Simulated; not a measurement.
Method: DFT PBE, scalar-relativistic, plane waves, PAW. Settings: cutoff 420 eV, Γ-centred meshes spaced at most about 0.3 Å⁻¹, and about 0.25 Å⁻¹ or finer for metals (2π included), Gaussian smearing. No spin polarisation.

Temperature and zero-point effects are left out.

Compare these two cells of ZrGa2S2, each relaxed at this level.

A.

```xyz
5
Lattice="4.6755 0.0000 0.0000 -2.3377 4.0491 0.0000 0.0000 0.0000 5.2138" Properties=species:S:1:pos:R:3 pbc="T T T"
Zr    0.0000    0.0000    0.0000
Ga    0.0000    2.6994    2.6069
Ga    2.3377    1.3497    2.6069
S     0.0000    2.6994    0.0000
S     2.3377    1.3497    0.0000
```

B.

```xyz
5
Lattice="4.5546 0.0000 0.0000 0.0000 4.5546 0.0000 0.0000 0.0000 5.4291" Properties=species:S:1:pos:R:3 pbc="T T T"
Zr    2.2773    2.2773    2.9845
Ga    2.2773    0.0000    4.9835
Ga    0.0000    2.2773    4.9835
S     2.2773    0.0000    1.9056
S     0.0000    2.2773    1.9056
```

**Question.** Which form is favoured at zero pressure, and by what margin per atom?

**Answer.** B is lower, by 173 meV/atom. A has space group P6/mmm (No. 191), 19.7 Å³/atom and no gap on its mesh; B has space group P4mm (No. 99), 22.5 Å³/atom and no gap. Counting S atoms around Ga and Zr (those within 1.25 times the shortest such distance or 1.15 times the sum of covalent radii), A has Zr 6, Ga 2 and B has Zr 4, Ga 1. The lower one is the more open, so pressure narrows the difference. In A, Zr is surrounded by 6 S at 2.70 Å; Ga has 2 S at 2.61 Å and 3 Ga at 2.70 Å; S is surrounded by 2 Ga at 2.61 Å, 3 S at 2.70 Å and 3 Zr at 2.70 Å. In B, Zr has 4 S at 2.52 Å and 4 Ga at 3.03 Å; Ga is surrounded by 1 S at 2.35 Å and 2 Zr at 3.03 Å; S has 1 Ga at 2.35 Å and 2 Zr at 2.52 Å. Both come from invented guesses.

Cells relaxed within their symmetry can be saddle points.
